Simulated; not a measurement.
Relaxed sheet of LuTeCl:

```xyz
3
Lattice="3.9493 0.0000 0.0000 -1.9747 3.4202 0.0000 0.0000 0.0000 32.0000" Properties=species:S:1:pos:R:3 pbc="T T F"
Lu    0.0000    0.0000   15.9662
Te    0.0000    2.2801   17.7774
Cl    0.0000    2.2801   14.2565
```

Level of theory: DFT PBE+D3(BJ), scalar-relativistic, plane waves, PAW. Plane waves to 420 eV, a k mesh through Γ of 9×9×1 on the computed 3-atom cell and Gaussian smearing (0.02 eV); no spin polarisation. The sheet is isolated along c (Coulomb cut-off).

Atoms relax at each strain; gaps are the least on the k mesh and, where one was run, the band path; stress is positive in compression. Unstrained, the thickness is 3.521 Å; its gap was read on the k mesh alone and doesn't compare with the rows, so it is left out.

Question: How does it respond to strain along x (y held)?

Answer: 
| strain (%) | ΔE (meV/cell) | σxx (N/m) | σyy (N/m) | gap | thickness (Å) |
| --- | --- | --- | --- | --- | --- |
| -2 | 7.7 | 0.95 | 0.31 | 0.81 eV | 3.538 |
| +2 | 7.2 | -0.82 | -0.35 | 1.08 eV | 3.505 |
| +5 | 39.9 | -1.71 | -0.82 | 1.16 eV | 3.487 |

Spin-orbit coupling is left out, which matters for the bands of heavy elements. The sheet is a generated trial structure of the 1H type, which may not exist.

The stresses at ±2 % give C11 = 44 N/m along the strain and C12 = 17 N/m across it. The energy's curvature, (ΔE₊ + ΔE₋)/(ε²·A) with A = 13.51 Å², gives 44 N/m for C11.

Wall times with 3 atoms in the input, where recorded: PBE+D3(BJ) cell relaxation, 40 s; PBE+D3(BJ) relaxation (3 runs), 74 s to 2.5 min each. They ran on 2 threads of Arm Neoverse V1. Launch command: `dft run input.yaml --threads 2 --pin off --max-ram 4096MiB --backend cpu --events-out ev --progress --plain --runs-dir out`. Each time covers all that its run computed. The hosts were shared, and the program was a development build.
